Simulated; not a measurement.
Computed with DFT PBE, scalar-relativistic, plane waves, PAW. All cells share a 420 eV cutoff and Γ-centred k meshes spaced at most about 0.3 Å⁻¹ (about 0.25 or finer for metals, 2π included). Collinear spin in cells that started with moments and kept them past the coarse steps, no spin elsewhere.

Each of these unrelaxed guesses is relaxed in cell and atoms within its symmetry. A guess keeps its type if space group and coordination stay and the shape of the cell changes little (axis ratios within about 15 %, angles within 6°); the volume may change.

1. MnInCu (collinear spin from parallel moments)

```cif
data_structure
_symmetry_space_group_name_H-M 'Cmmm'
_symmetry_Int_Tables_number 65
_cell_length_a 4.3669
_cell_length_b 5.7757
_cell_length_c 4.4361
_cell_angle_alpha 90.000
_cell_angle_beta 90.000
_cell_angle_gamma 90.000
_cell_volume 111.89
loop_
_atom_site_label
_atom_site_type_symbol
_atom_site_symmetry_multiplicity
_atom_site_Wyckoff_symbol
_atom_site_fract_x
_atom_site_fract_y
_atom_site_fract_z
_atom_site_occupancy
Mn1 Mn 2 a 0.00000 0.00000 0.00000 1
In1 In 2 b 0.50000 0.00000 0.00000 1
Cu1 Cu 2 d 0.00000 0.00000 0.50000 1
```

2. Cd3HgTe4

```cif
data_structure
_symmetry_space_group_name_H-M 'P4/mmm'
_symmetry_Int_Tables_number 123
_cell_length_a 4.3778
_cell_length_b 4.3778
_cell_length_c 12.3822
_cell_angle_alpha 90.000
_cell_angle_beta 90.000
_cell_angle_gamma 90.000
_cell_volume 237.30
loop_
_atom_site_label
_atom_site_type_symbol
_atom_site_symmetry_multiplicity
_atom_site_Wyckoff_symbol
_atom_site_fract_x
_atom_site_fract_y
_atom_site_fract_z
_atom_site_occupancy
Cd1 Cd 2 g 0.00000 0.00000 0.75000 1
Cd2 Cd 1 c 0.50000 0.50000 0.00000 1
Hg1 Hg 1 d 0.50000 0.50000 0.50000 1
Te1 Te 1 a 0.00000 0.00000 0.00000 1
Te2 Te 2 h 0.50000 0.50000 0.25000 1
Te3 Te 1 b 0.00000 0.00000 0.50000 1
```

Question: Which guesses survive the relaxation?

Answer: Guess 2 keeps its type.

```
guess  kept  start group  end group  V start (Å³/atom)  V end  b/a and c/a, end over start  nearest neighbours start  nearest neighbours end
    1    no         Cmmm     P4/mmm               18.6   22.7                            -          Cu 2, In 2, Mn 4        Cu 2, In 4, Mn 6
    2   yes       P4/mmm     P4/mmm               29.7   28.9                   1.00, 1.01          Cd 6, Hg 6, Te 6        Cd 6, Hg 6, Te 6
```

Neighbours count within 15 % of an atom's shortest distance; end groups are read at 0.02 Å (0.05 Å in metals).

Spin–orbit coupling, which can matter for Hg and Te, is left out. Another magnetic order may lie lower. Cells relaxed within their symmetry can be saddle points.

Cost: of two of the runs behind this (PBE cell relaxation; inputs of 3 to 8 atoms), the shorter took 2.8 min of wall time and the longer 3.7 min, on one thread of Arm Neoverse V1 or Arm Neoverse V2. Launch command: `dft run input.yaml --threads 1 --pin off --max-ram 2560MiB --backend cpu --events-out ev --progress --plain --runs-dir out`. The hosts were shared, so the times are rough. The program was a development build.
